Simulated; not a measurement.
## Kick test of a cell of Si

The cell was found from a structure generator's guess, not taken from experiment.

Level of theory: DFT PBE, scalar-relativistic, plane waves, PAW. Settings: cutoff 420 eV, Γ-centred mesh 22×22×22 on the computed 1-atom cell, Gaussian smearing of 0.10 eV; no spin polarisation.

The cell below (1 atom, space group Pm-3m (No. 221)) is relaxed within its symmetry.

```
Si
1.0
     2.53245    0.00000    0.00000
     0.00000    2.53245    0.00000
     0.00000    0.00000    2.53213
Si
1
Direct
  0.50000 0.50000 0.50000
```

For the test a repeat of it with 4 atoms (edges 2.53, 5.06, 5.06 Å) was strained at random (σ = 1.5 % a component), the atoms were moved at random (σ = 0.10 Å), and all was relaxed again on a coarse 8×4×4 mesh (in the run’s order of axes) with 0.20 eV smearing, with no symmetry imposed.

Question: Is the structure stable against such a distortion?

Answer: It doesn't return. The energy falls by 120 meV/atom on that mesh, the volume changes by -7.9 %, and the end has space group P6/mmm (No. 191) at a loose tolerance. Relaxed again on a 24×24×22 mesh with 0.10 eV smearing, the new structure lies 44 meV/atom below the first (mesh in the axes of the run's cell; the cell below is made exact in the group named). Space group P6/mmm (No. 191), hexagonal, a = 2.648 Å, c = 2.487 Å. Around Si lie 2 Si at 2.49 Å and 6 Si at 2.65 Å.

```yaml
crystal:
  lattice:
    - [2.64786, 0.00000, 0.00000]
    - [-1.32393, 2.29312, 0.00000]
    - [0.00000, 0.00000, 2.48732]
  atoms:
    - { symbol: Si, position: [0.00000, 0.00000, 0.50000] }
```

Wall times, where recorded: PBE single point (4 atoms), 0.5 s; PBE cell relaxation (3 runs), 19 to 36 s each. They ran on one thread of AMD EPYC 9R45 (Zen 5). Launch command: `dft run input.yaml --threads 1 --pin off --max-ram 2560MiB --backend cpu --events-out ev --progress --plain --runs-dir out`. This isn't a like-for-like benchmark. The hosts were shared, so the times are rough. The program was a development build.
